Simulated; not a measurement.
Stackings of close-packed layers of BiSe (capitals for Bi, lower case for the other element), each relaxed to a stress under 0.05 GPa; energies count from the stacking AcBaCb (R-3m).

Level of theory: DFT PBE, scalar-relativistic, plane waves, PAW.

Cutoff 420 eV, Gaussian smearing of 0.10 eV, energies at zero smearing, symmetry of each start kept, no spin polarisation.

| start | atoms | k mesh | excess energy (meV/atom) | excess energy on a denser mesh (meV/atom) | spacing of like layers (Å) | a (Å) | gap on the mesh (eV) | denser mesh |
| --- | --- | --- | --- | --- | --- | --- | --- | --- |
| AbAc | 4 | 12×12×6 | 47.3 | 44.9 | 3.532 | 4.442 | 0 | 21×21×12 |
| AcBc* | 4 | 12×12×6 | 5.8 | 4.3 | 4.162 | 3.930 | 0 | 21×21×12 |

* ends far from its start.

Spin-orbit coupling is left out, which matters for the bands of heavy elements.

Small energy differences in metals hang on the k mesh (about 10 mJ/m² or 1 to 2 meV/atom on the mesh of the relaxation).

Cost: 3 timed runs behind this (PBE cell relaxation; inputs of 4 to 6 atoms) took 2.3 to 6.1 min of wall time each, on one thread of AMD EPYC 7R13 (Zen 3). The hosts were shared, and the program was a development build.
